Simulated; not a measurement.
input.yaml

```yaml
crystal:
  lattice:
    - [2.5881583674, 0.0, 0.0]
    - [0.0, 2.5881583674, 0.0]
    - [0.0, 0.0, 2.5881583674]
  atoms:
    - { symbol: Re, position: [0.0, 0.0, 0.0] }
hamiltonian:
  xc: revpbe
  pseudopotentials:
    kind: paw
    paw:
      Re: "pseudopotentials/Re.paw"
basis:
  ecutwfc: 420
  fft_grid_basis: typed
kpoints:
  mp_grid: { grid: [14, 14, 14], shift: [0, 0, 0] }
magnetization:
  spin_polarized: false
scf:
  occupations: { method: fermi_dirac, width: 0.1 }
  lower_state_search: "off"
output:
  stress: true
```

and its output:

```
Engine: dft, x86_64-unknown-linux-gnu
Pseudopotentials: kind: paw
Pseudopotential: Re, paw, valence charge 15, recommended cutoff 420 eV (normal) 
Functional definition: revPBE
  parameter kappa = 1.245
  parameter beta = 0.06672455060314922
  exchange = pbe_x(kappa = kappa, mu = beta*pi^2/3)
  correlation = pbe_c(beta = beta)
Crystal: 1 atoms, lattice volume = 17.337 Å³
Basis set: ecut = 420 eV, 341 PW (Γ)
Bands: 12, of which v1, the nominal top of the filled ones, is band 8 counted from 1 (7 counted from 0)
Symmetry: 48 space group operations
Space group: Pm-3m (ITA 221), of the structure as read, at distance tolerance 2.6e-5 Å
k-points: 120 of 2744
Non-local potential: Re, projectors of the file, l = 0: 3, l = 1: 2, l = 2: 2, l = 3: 1
PAW form: soft (Blöchl's): semilocal exchange-correlation on the pseudo side does not see the compensation charge
PAW frozen core: Re, regenerated for the run's functional, and the local potential with it (the file was generated under x = pbe(κ = 0.804, μ = 0.2195149727645171), c = pbe(β = 0.06672455060314922))
PAW one-centre angular grid: Re, 590 points (default); XC on 64 Gauss nodes
Initial density: superposition of atomic densities (neutral atoms: chi_scale 0, normalization atom), corrected by the library's trained network
Initial wavefunctions: pseudopotential atomic-orbital guess
Functional: x = revpbe(κ = 1.245, μ = 0.2195149727645171), c = pbe(β = 0.06672455060314922)
SCF iter   1: F=—  HF=-10875.927207 eV  |F-HF|=—  |Δ(HF+E_count)|=         —  Δρ=3.68e-3  dr2=1.05e-3  ethr=1.77e-3  ⟨swp⟩=5.0  Hψ=7953  notcnv=0
SCF iter   2: F=—  HF=-10875.927509 eV  |F-HF|=—  |Δ(HF+E_count)|=   3.02e-4  Δρ=2.06e-3  dr2=2.83e-4  ethr=7.01e-6  ⟨swp⟩=1.5  Hψ=2596  notcnv=0
SCF iter   3: F=—  HF=-10875.927721 eV  |F-HF|=—  |Δ(HF+E_count)|=   2.12e-4  Δρ=2.38e-4  dr2=5.26e-6  ethr=1.89e-6  ⟨swp⟩=2.3  Hψ=2098  notcnv=0
SCF iter   4: F=—  HF=-10875.927721 eV  |F-HF|=—  |Δ(HF+E_count)|=   3.06e-7  Δρ=3.36e-5  dr2=5.05e-8  ethr=3.51e-8  ⟨swp⟩=2.1  Hψ=1867  notcnv=0
iter 5 did not close the SCF: its close was put off for the readings that it lacked (scf_convergence_deferred on its scf_iter line)
SCF iter   5: F=-10875.927721 eV  HF=-10875.927721 eV  |F-HF|=2.73e-11  |Δ(HF+E_count)|=   4.87e-8  Δρ=1.68e-6  dr2=2.42e-10  ethr=3.37e-10  ⟨swp⟩=2.2  Hψ=2173  notcnv=0
SCF iter   6: F=-10875.927721 eV  HF=-10875.927721 eV  |F-HF|=3.64e-12  |Δ(HF+E_count)|=  4.73e-11  Δρ=1.83e-7  dr2=1.76e-12  ethr=1.61e-12  ⟨swp⟩=1.1  Hψ=4147  notcnv=0
SCF 1 converged in 6 iterations: F = -10875.927721 eV  dr2 = 1.76e-12
SCF converged after 6 iterations
Free energy (F): -10875.927721 eV
Harris-Foulkes:  -10875.927721 eV  (|F-HF|=3.64e-12)
Internal energy: -10875.887246 eV  (E = F + TS)
E sigma→0 (E₀):  -10875.907483 eV
Entropy (-TS):   -0.040475 eV (-40.475 meV/atom)
Fermi energy:    20.311471 eV
--- Per-component energies (eV) ---
  E_band       = -131.519306
  E_kinetic    = 538.700288
  E_local      = -961.033023  (includes V_loc(G=0)·N_el)
  E_nonlocal   = 50.729128
  E_hartree    = 342.687119
  E_xc         = -402.490710
  E_vxc        = -301.562696  (∫ρ·V_xc dr)
  E_paw        = -8668.567333  (= ΣΔE_a)
  E_vpaw       = -143.727200  (= ΣTr[D̂ρ^β])
  E_aug_tail   = -0.000071  (compensation charges beyond the density's cutoff)
  E_ewald      = -1775.899347
  E_core_change = -0.013298  (= ΣΔE_core)
  E_smearing   = -0.040475  (= −TS)
  E_closure    = 0.000000  (closes the sum)
  Σ components = -10875.927721   (vs F -10875.927721, Δ=0.00e0)
--- Stress (GPa, compression-positive) ---
       -0.569929       0.000000       0.000000
        0.000000      -0.569929       0.000000
        0.000000      -0.000000      -0.569929
  P = ⅓ Tr σ = -0.5699 GPa (-5.699 kbar)
```

Cost: the revPBE equation of state behind this took 0.84 s (wall time) on 2 threads of Intel Xeon Platinum 8488C (Sapphire Rapids). The host was shared, and the program was a development build.
